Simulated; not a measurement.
# Ge: levels of theory

Aim: for Ge, compare levels of theory.

Method: DFT r2SCAN, spin-orbit coupling, plane waves, PAW, and further levels as typed in the inputs.

## 1. The system as given

Symmetry: I4_1/amd, No. 141, tetragonal system. The conventional cell has a = 4.057 Å, b = 4.057 Å, c = 5.599 Å, α = 90.00°, β = 90.00°, γ = 90.00°. Ge (site symmetry -4m2) has 4 Ge at 2.46 Å as nearest neighbours.

Structure file:

```cif
data_structure
_symmetry_space_group_name_H-M 'I4_1/amd:1'
_symmetry_Int_Tables_number 141
_cell_length_a 4.0568
_cell_length_b 4.0568
_cell_length_c 5.5985
_cell_angle_alpha 90.000
_cell_angle_beta 90.000
_cell_angle_gamma 90.000
_cell_volume 92.14
loop_
_atom_site_label
_atom_site_type_symbol
_atom_site_symmetry_multiplicity
_atom_site_Wyckoff_symbol
_atom_site_fract_x
_atom_site_fract_y
_atom_site_fract_z
_atom_site_occupancy
Ge1 Ge 4 a 0.00000 0.00000 0.00000 1
```

## 2. Single point: Ge

The input, input.yaml:

```yaml
crystal:
  lattice:
    - [0.0, 2.868606, 2.799256]
    - [2.868606, 0.0, 2.799256]
    - [2.868606, 2.868606, 0.0]
  atoms:
    - { symbol: Ge, position: [0.0, 0.0, 0.0] }
    - { symbol: Ge, position: [0.25, 0.25, 0.25] }
scf:
  occupations: { method: gaussian, width: 0.01 }
  n_extra_bands: 8
output:
  eigenvalues: true
  eigenstates: { kpoints: [[0, 0, 0], [0.5, 0.5, 0.5]], e_range: [-1.2, 1.6] }
  write_density: true
  write_potential: true
  elf: true
  volumetric_format: npy
hamiltonian:
  xc: r2scan
  pseudopotentials: { kind: paw_fr }
kpoints:
  mp_grid: { grid: [6, 6, 6] }
magnetization:
  noncollinear: true
  spin_orbit: true
```

Launch:

```bash
$ dft run input.yaml --threads 8 --pin off --max-ram 16384MiB --backend cpu --events-out ev --progress --plain --runs-dir out
```

The program printed:

```text
Warning: RAYON_NUM_THREADS=8 ignored (pool sized by the plan → 8); use --threads N
scf.n_extra_bands = 8 over 28 filled bands (N_el = 28.0): the run solves 36 bands
Engine: dft, aarch64-unknown-linux-gnu
Pseudopotentials: kind: paw_fr
Pseudopotential: Ge, paw_fr, valence charge 14, recommended cutoff 500 eV (meta_gga), Ge.paw#standard-fr
Functional definition: r2SCAN
  parameter k0 = 0.174
  parameter k1 = 0.065
  parameter a1 = 4.9479
  exchange = r2scan_x(k0 = k0, k1 = k1, a1 = a1)
  correlation = r2scan_c
non-collinear run that drives no moment, with spin-orbit: no starting moment large enough to seed its density (crystal.atoms[].spin), no starting occupations that ask for one, no magnetisation constraint and no magnetic field, so the semilocal B_xc is pinned to zero
Crystal: 2 atoms, lattice volume = 46.070 Å³
Basis set: ecut = 500 eV, 1195 PW (Γ), exchange–correlation on 120×120×120 points (64 copies of the dense FFT grid, shifted against one another)
Bands: 36, of which v1, the nominal top of the filled ones, is band 28 counted from 1 (27 counted from 0)
Symmetry: 16 space group operations + 16 with time reversal
Magnetic group: BNS 141.552 (UNI 1212), of the structure as read, at distance tolerance 3.6e-5 Å
k-points: 30 of 216
Projection manifold: j_resolved (fully-relativistic pseudo-atomic orbitals)
Non-local potential: Ge, projectors of the file, l = 0: 2, l = 1: 4, l = 2: 6, l = 3: 2
PAW form: soft (Blöchl's): semilocal exchange-correlation on the pseudo side does not see the compensation charge
PAW frozen core: Ge, regenerated for the run's functional (the file was generated under x = pbe(κ = 0.804, μ = 0.2195149727645171), c = pbe(β = 0.06672455060314922))
PAW one-centre angular grid: Ge, 590 points (default); XC on 269 of its mesh's 2687 points in the sphere
Initial density: superposition of atomic densities (chi_scale 0.1, normalization cell)
Initial wavefunctions: pseudopotential atomic-orbital guess
Functional: x = r2scan, c = r2scan; τ floored in thin density (d = 2e-4 eV/Å³)
iter 1 solved again at ethr=1.68e-3 eV; its pass at ethr=3.10e-3 eV (dr2=4.71e-1 eV) is discarded
SCF iter   1: F=—  HF=-8600.244953 eV  |F-HF|=—  |Δ(HF+E_count)|=         —  Δρ=3.60e-2  dr2=4.75e-1  dr2_τ=1.27e-3  dr2_m=0.00e0 (ungated)  ethr=1.68e-3  |M|=0.00e0 ∫|m|=0.00e0 μB  |m|>n=0.0e0 m-floor=0.0e0 τ_xc=0.0e0  β_m=0.30  ⟨swp⟩=1.1  Hψ=3233  notcnv=0
preconditioner: auto → none  [insulator: Δε(μ)=0.155 eV  Ē_g=24.261 eV  σ=0.010 eV  W_gap=1.00  n_scr=14 (ndim 8)  ℏωp=28.9 eV  f_vac=0.000  D(μ)=0.00/eV (n_scr^D=0)  ε∞_Penn≈2.4]
SCF iter   2: F=—  HF=-8600.264332 eV  |F-HF|=—  |Δ(HF+E_count)|=   1.94e-2  Δρ=2.52e-2  dr2=2.13e-1  dr2_τ=3.42e-4  dr2_m=0.00e0 (ungated)  ethr=1.68e-3  |M|=0.00e0 ∫|m|=0.00e0 μB  |m|>n=0.0e0 m-floor=0.0e0 τ_xc=0.0e0  β_m=0.61  ⟨swp⟩=2.0  Hψ=660  notcnv=0
SCF iter   3: F=—  HF=-8600.305556 eV  |F-HF|=—  |Δ(HF+E_count)|=   4.12e-2  Δρ=3.01e-3  dr2=1.78e-3  dr2_τ=1.08e-5  dr2_m=0.00e0 (ungated)  ethr=7.61e-4  |M|=0.00e0 ∫|m|=0.00e0 μB  |m|>n=0.0e0 m-floor=0.0e0 τ_xc=0.0e0  β_m=0.58  ⟨swp⟩=2.5  Hψ=686  notcnv=0
SCF iter   4: F=—  HF=-8600.305531 eV  |F-HF|=—  |Δ(HF+E_count)|=   2.47e-5  Δρ=6.11e-4  dr2=6.81e-5  dr2_τ=3.18e-7  dr2_m=0.00e0 (ungated)  ethr=6.35e-6  |M|=0.00e0 ∫|m|=0.00e0 μB  |m|>n=0.0e0 m-floor=0.0e0 τ_xc=0.0e0  β_m=0.62  ⟨swp⟩=2.7  Hψ=1128  notcnv=0
SCF iter   5: F=—  HF=-8600.305574 eV  |F-HF|=—  |Δ(HF+E_count)|=   4.27e-5  Δρ=1.65e-4  dr2=5.94e-6  dr2_τ=2.60e-8  dr2_m=0.00e0 (ungated)  ethr=2.43e-7  |M|=0.00e0 ∫|m|=0.00e0 μB  |m|>n=0.0e0 m-floor=0.0e0 τ_xc=0.0e0  β_m=0.78  ⟨swp⟩=2.3  Hψ=891  notcnv=0
SCF iter   6: F=-8600.305576 eV  HF=-8600.305576 eV  |F-HF|=7.14e-9  |Δ(HF+E_count)|=   1.78e-6  Δρ=5.05e-6  dr2=6.74e-9  dr2_τ=6.45e-11  dr2_m=0.00e0 (ungated)  ethr=3.57e-10  |M|=0.00e0 ∫|m|=0.00e0 μB  |m|>n=0.0e0 m-floor=0.0e0 τ_xc=0.0e0  ⟨swp⟩=2.8  Hψ=1825  notcnv=0
SCF 1 converged in 6 iterations: F = -8600.305576 eV  dr2 = 6.74e-9
NSCF: frozen V_eff on 2 k-points
SCF converged after 6 iterations
Magnetization: |M| = 0.0000 μB,  M = (+0.0000, +0.0000, +0.0000) μB
Absolute magnetization: 0.0000 μB (∫|m|)
  site 0: m = (+0.0000, +0.0000, +0.0000) μB, |m| = 0.0000 μB  (R = 1.02 Å)
  site 1: m = (+0.0000, +0.0000, +0.0000) μB, |m| = 0.0000 μB  (R = 1.02 Å)
Free energy (F): -8600.305576 eV
Harris-Foulkes:  -8600.305576 eV  (|F-HF|=7.14e-9)
Internal energy: -8600.305576 eV  (E = F + TS)
E sigma→0 (E₀):  -8600.305576 eV
Fermi energy:    8.383215 eV
--- Per-component energies (eV) ---
  E_band       = -322.968032
  E_kinetic    = 221.827224
  E_local      = -4968.857485  (includes V_loc(G=0)·N_el)
  E_nonlocal   = 840.405906
  E_hartree    = 2181.795692
  E_xc         = -138.042102
  E_vxc        = -135.579486  (∫ρ·V_xc dr)
  E_paw        = -4063.393771  (= ΣΔE_a)
  E_vpaw       = -651.963787  (= ΣTr[D̂ρ^β])
  E_aug_tail   = 0.000032  (compensation charges beyond the density's cutoff)
  E_vtau       = 7.613874  (kinetic-family band-sum trace: ∫τ·v_τ [+ j·A + Jᵃ·Aᵃ] dr)
  E_ewald      = -2671.899871
  E_core_change = -2.141200  (= ΣΔE_core)
  E_smearing   = -0.000000  (= −TS)
  E_closure    = 0.000000  (closes the sum)
  Σ components = -8600.305576   (vs F -8600.305576, Δ=0.00e0)
--- Band table (eV; the first three rows and the last of 30) ---
  k-point 0: bands = ["-17.5031", "-17.5031", "-17.5013", "-17.5013", "-17.4393", "-17.4393", "-17.4381", "-17.4381", "-17.0018", "-17.0018", "-16.8601", "-16.8601", "-16.8575", "-16.8575", "-16.8161", "-16.8161", "-16.8118", "-16.8118", "-16.7490", "-16.7490", "-5.0046", "-5.0046", "7.9420", "7.9420", "8.1857", "8.1857", "8.3362", "8.3362", "8.4302", "8.4302", "10.7147", "10.7147", "10.9219", "10.9219", "10.9883", "10.9883"]
  k-point 1: bands = ["-17.5044", "-17.5044", "-17.4975", "-17.4975", "-17.4431", "-17.4431", "-17.4353", "-17.4353", "-16.9902", "-16.9902", "-16.8768", "-16.8768", "-16.8668", "-16.8668", "-16.8047", "-16.8047", "-16.8012", "-16.8012", "-16.7534", "-16.7534", "-4.6570", "-4.6570", "4.9567", "4.9567", "7.4986", "7.4986", "7.7377", "7.7377", "9.3226", "9.3226", "11.5102", "11.5102", "11.6625", "11.6625", "12.6155", "12.6155"]
  k-point 2: bands = ["-17.5075", "-17.5075", "-17.4860", "-17.4860", "-17.4535", "-17.4535", "-17.4299", "-17.4299", "-16.9640", "-16.9640", "-16.9050", "-16.9050", "-16.8776", "-16.8776", "-16.7906", "-16.7906", "-16.7859", "-16.7859", "-16.7639", "-16.7639", "-3.6949", "-3.6949", "1.9341", "1.9341", "6.8136", "6.8136", "7.0829", "7.0829", "8.7798", "8.7798", "12.0933", "12.0933", "12.2420", "12.2420", "15.6227", "15.6227"]
  k-point 29: bands = ["-17.4955", "-17.4955", "-17.4955", "-17.4955", "-17.4377", "-17.4377", "-17.4377", "-17.4377", "-16.9267", "-16.9267", "-16.9267", "-16.9267", "-16.8569", "-16.8569", "-16.8569", "-16.8569", "-16.7597", "-16.7597", "-16.7597", "-16.7597", "-0.9029", "-0.9029", "-0.9029", "-0.9029", "4.8782", "4.8782", "4.8782", "4.8782", "9.0211", "9.0211", "9.0211", "9.0211", "18.1349", "18.1349", "18.1349", "18.1349"]
```

Wall time 3 s (8 threads of Arm Neoverse V2, shared host); peak memory 0.78 GiB.

Axes a, b and c in the maps are those of this run's conventional cell (a, b, c = 4.057, 4.057, 5.599 Å).

Density in a lattice plane of the grid's cell (edges 4.06 and 5.60 Å, at 0.000 of the third edge), which holds Ge.

Values in e/Å³, 12 rows by 8 columns:
```
 7.64  1.49  0.50  0.43  0.48  0.43  0.50  1.49
 0.45  0.42  0.50  1.38  5.81  1.38  0.50  0.42
 0.15  0.19  0.42  5.03 50.37  5.03  0.42  0.19
 0.05  0.08  0.25  1.30  6.07  1.30  0.25  0.08
 0.02  0.04  0.12  0.30  0.48  0.30  0.12  0.04
 0.02  0.02  0.05  0.11  0.14  0.11  0.05  0.02
 0.02  0.02  0.03  0.04  0.06  0.04  0.03  0.02
 0.05  0.04  0.03  0.02  0.02  0.02  0.03  0.04
 0.16  0.11  0.05  0.02  0.02  0.02  0.05  0.11
 0.45  0.30  0.11  0.04  0.02  0.04  0.11  0.30
 7.64  1.41  0.25  0.09  0.05  0.09  0.25  1.41
56.81  5.40  0.42  0.19  0.15  0.19  0.42  5.40
```
Columns run along the first of these edges and rows up along the second, over one cell in 8 and 12 even steps from the bottom left corner. Atoms in the plane (fractional): Ge at (0.00, 0.00), Ge at (0.50, 0.75).

ELF in the same plane.

Ten even steps from ' ' (0.01) to '@' (0.79):
```
    ..==**%%@@##**++**##@@%%**==..  
..::==**%%@@%%**++==++**%%@@%%**==::
====**%%@@%%**==::::::==**%%@@%%**==
++**##@@%%**==..      ..==**%%@@##**
++++**####++--..      ..--++####**++
::--==++++==--..      ..--==++++==--
  ..::--======--::::::--======--::..
      ::--==================--::    
      ..::--==++++++++++==--::..    
          ..--====++====--..        
            ....::::::....          
                                    
                                    
::::....                      ....::
++====--..                  ..--====
++++++==--::              ::--==++++
==========--::          ::--========
..::--======--::..  ..::--======--::
    ..--==++++==--::--==++++==--..  
--  ..--++####**++++++**####++--..  
```
Columns run along the first of these edges and rows up along the second, over one cell in 18 and 20 even steps from the bottom left corner. Atoms in the plane (fractional): Ge at (0.00, 0.00), Ge at (0.50, 0.75).

Both are smooth fields of the valence electrons: close to the nuclei they are not physical.

Outside the cores ELF peaks at 0.79 on the Ge–Ge line, 1.2 Å from Ge.

## 3. Single point: r2SCAN, no spin

The input, input.yaml:

```yaml
crystal:
  lattice:
    - [0.0, 2.868606, 2.799256]
    - [2.868606, 0.0, 2.799256]
    - [2.868606, 2.868606, 0.0]
  atoms:
    - { symbol: Ge, position: [0.0, 0.0, 0.0] }
    - { symbol: Ge, position: [0.25, 0.25, 0.25] }
scf:
  occupations: { method: gaussian, width: 0.01 }
  n_extra_bands: 6
output:
  eigenvalues: true
  eigenstates: { kpoints: [[0, 0, 0], [0.5, 0.5, 0.5]], e_range: [-1.2, 1.6] }
hamiltonian:
  xc: r2scan
kpoints:
  mp_grid: { grid: [6, 6, 6] }
```

Launch:

```bash
$ dft run input.yaml --threads 8 --pin off --max-ram 16384MiB --backend cpu --events-out ev --progress --plain --runs-dir out
```

The program printed:

```text
Warning: RAYON_NUM_THREADS=8 ignored (pool sized by the plan → 8); use --threads N
scf.n_extra_bands = 6 over 14 filled bands (N_el = 28.0): the run solves 20 bands
[... 1 set-up line as earlier in the session ...]
Pseudopotentials: kind: paw
Pseudopotential: Ge, paw, valence charge 14, recommended cutoff 500 eV (meta_gga), Ge.paw
[... 6 set-up lines as earlier in the session ...]
Crystal: 2 atoms, lattice volume = 46.070 Å³
Basis set: ecut = 500 eV, 1195 PW (Γ), exchange–correlation on 120×120×120 points (64 copies of the dense FFT grid, shifted against one another)
Bands: 20, of which v1, the nominal top of the filled ones, is band 14 counted from 1 (13 counted from 0)
Symmetry: 16 space group operations
Space group: I41/amd (ITA 141), of the structure as read, at distance tolerance 3.6e-5 Å
k-points: 30 of 216
Non-local potential: Ge, projectors of the file, l = 0: 2, l = 1: 2, l = 2: 3, l = 3: 1
[... 2 set-up lines as earlier in the session ...]
PAW one-centre angular grid: Ge, 590 points (default); XC on 160 Gauss nodes
Initial density: superposition of atomic densities (neutral atoms: chi_scale 0, normalization atom), corrected by the library's trained network
[... 2 set-up lines as earlier in the session ...]
SCF iter   1: F=—  HF=-8605.759271 eV  |F-HF|=—  |Δ(HF+E_count)|=         —  Δρ=6.82e-3  dr2=6.53e-3  dr2_τ=4.38e-3  ethr=1.77e-3  ⟨swp⟩=6.1  Hψ=2851  notcnv=0
preconditioner: auto → none  [insulator: Δε(μ)=0.090 eV  Ē_g=26.205 eV  σ=0.010 eV  W_gap=1.00  n_scr=14 (ndim 8)  ℏωp=28.9 eV  f_vac=0.083  D(μ)=0.00/eV (n_scr^D=0)  ε∞_Penn≈2.2]
SCF iter   2: F=—  HF=-8605.768997 eV  |F-HF|=—  |Δ(HF+E_count)|=   9.73e-3  Δρ=1.61e-3  dr2=5.80e-4  dr2_τ=2.39e-5  ethr=2.33e-5  ⟨swp⟩=2.9  Hψ=1460  notcnv=0  defer=52
SCF iter   3: F=—  HF=-8605.768992 eV  |F-HF|=—  |Δ(HF+E_count)|=   5.08e-6  Δρ=1.14e-3  dr2=1.83e-4  dr2_τ=2.31e-6  ethr=2.07e-6  ⟨swp⟩=2.0  Hψ=1092  notcnv=0  defer=52
SCF iter   4: F=—  HF=-8605.769058 eV  |F-HF|=—  |Δ(HF+E_count)|=   6.60e-5  Δρ=6.63e-5  dr2=1.32e-6  dr2_τ=2.80e-8  ethr=6.52e-7  ⟨swp⟩=2.9  Hψ=1022  notcnv=0  defer=52
SCF iter   5: F=—  HF=-8605.769059 eV  |F-HF|=—  |Δ(HF+E_count)|=   4.17e-7  Δρ=1.55e-5  dr2=6.67e-8  dr2_τ=4.23e-10  ethr=4.71e-9  ⟨swp⟩=2.0  Hψ=908  notcnv=0  defer=52
SCF iter   6: F=-8605.769059 eV  HF=-8605.769059 eV  |F-HF|=2.93e-9  |Δ(HF+E_count)|=   1.63e-9  Δρ=2.44e-6  dr2=1.77e-9  dr2_τ=3.21e-11  ethr=2.38e-10  ⟨swp⟩=5.7  Hψ=2285  notcnv=0
SCF 1 converged in 6 iterations: F = -8605.769059 eV  dr2 = 1.77e-9
NSCF: frozen V_eff on 2 k-points
SCF converged after 6 iterations
Free energy (F): -8605.769059 eV
Harris-Foulkes:  -8605.769059 eV  (|F-HF|=2.93e-9)
Internal energy: -8605.769059 eV  (E = F + TS)
E sigma→0 (E₀):  -8605.769059 eV
Fermi energy:    8.356299 eV
--- Per-component energies (eV) ---
  E_band       = -323.013294
  E_kinetic    = 221.787469
  E_local      = -4968.868187  (includes V_loc(G=0)·N_el)
  E_nonlocal   = 840.061859
  E_hartree    = 2181.791051
  E_xc         = -138.029870
  E_vxc        = -135.567465  (∫ρ·V_xc dr)
  E_paw        = -4068.440009  (= ΣΔE_a)
  E_vpaw       = -651.623362  (= ΣTr[D̂ρ^β])
  E_aug_tail   = 0.000032  (compensation charges beyond the density's cutoff)
  E_vtau       = 7.611990  (kinetic-family band-sum trace: ∫τ·v_τ [+ j·A + Jᵃ·Aᵃ] dr)
  E_ewald      = -2671.899871
  E_core_change = -2.171532  (= ΣΔE_core)
  E_smearing   = -0.000000  (= −TS)
  E_closure    = -0.000000  (closes the sum)
  Σ components = -8605.769059   (vs F -8605.769059, Δ=0.00e0)
--- Band table (eV; the first three rows and the last of 30) ---
  k-point 0: bands = ["-17.2399", "-17.2334", "-17.2334", "-17.1990", "-17.1962", "-16.9906", "-16.9906", "-16.9805", "-16.9735", "-16.9667", "-5.0060", "8.0921", "8.0921", "8.2850", "8.4276", "10.7876", "10.9213", "10.9213", "15.1805", "17.7749"]
  k-point 1: bands = ["-17.2499", "-17.2452", "-17.2313", "-17.1809", "-17.1791", "-17.0047", "-17.0028", "-16.9906", "-16.9579", "-16.9569", "-4.6584", "4.9584", "7.5440", "7.6971", "9.3244", "11.5571", "11.6168", "12.6141", "16.5386", "16.8083"]
  k-point 2: bands = ["-17.2607", "-17.2545", "-17.2227", "-17.1610", "-17.1601", "-17.0192", "-17.0144", "-17.0010", "-16.9510", "-16.9450", "-3.6963", "1.9342", "6.8509", "7.0506", "8.7799", "12.1207", "12.2178", "15.6230", "16.5710", "17.5992"]
  k-point 29: bands = ["-17.2648", "-17.2648", "-17.1781", "-17.1781", "-17.0795", "-17.0795", "-17.0300", "-17.0300", "-16.9370", "-16.9370", "-0.9039", "-0.9039", "4.8809", "4.8809", "9.0209", "9.0209", "18.1439", "18.1439", "20.4030", "20.4030"]
```

Wall time 0.71 s (8 threads of Arm Neoverse V2, shared host); peak memory 0.42 GiB.

(Part 1 of 2 ends here.)
